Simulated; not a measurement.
Na3TaO4 (P2/c) at 2 levels of theory

One geometry, relaxed with PBE; plane waves with PAW potentials, scalar-relativistic. No spin polarisation. Gaps are the least over mesh and band path; pressure is positive in compression.

```cif
data_structure
_symmetry_space_group_name_H-M 'P2/c'
_symmetry_Int_Tables_number 13
_cell_length_a 5.8377
_cell_length_b 6.6412
_cell_length_c 5.4974
_cell_angle_alpha 90.000
_cell_angle_beta 109.512
_cell_angle_gamma 90.000
_cell_volume 200.89
loop_
_atom_site_label
_atom_site_type_symbol
_atom_site_symmetry_multiplicity
_atom_site_Wyckoff_symbol
_atom_site_fract_x
_atom_site_fract_y
_atom_site_fract_z
_atom_site_occupancy
Na1 Na 2 e 0.00000 0.37885 0.75000 1
Na2 Na 2 f 0.50000 0.61853 0.75000 1
Na3 Na 2 f 0.50000 0.12217 0.75000 1
Ta1 Ta 2 e 0.00000 0.13953 0.25000 1
O1 O 4 g 0.80434 0.09883 0.49021 1
O2 O 4 g 0.77636 0.33275 0.04413 1
```

```
level  cutoff (eV)  k mesh  gap (eV)  pressure (GPa)
  PBE          420   4×4×6      4.65             0.0
```

**Question.** What comes out on the same cell with r2SCAN?

**Answer.**
```json
{"level": "r2SCAN", "cutoff (eV)": "500", "k mesh": "4×4×6", "gap (eV)": "5.12", "pressure (GPa)": "-4.2"}
```

Spin-orbit coupling matters for the bands of heavy elements and is left out.

The cell was found from a proposed guess, not taken from experiment.

Wall-clock times with 16 atoms in the input, where recorded: PBE cell relaxation (2 runs), 30 s to 1.7 min each; PBE single point, 2 min; r2SCAN single point, 3.5 min. They ran on one thread of Intel Xeon 6975P-C (Granite Rapids). Each time covers all that its run computed. The hosts were shared with other jobs. The program was a development build.
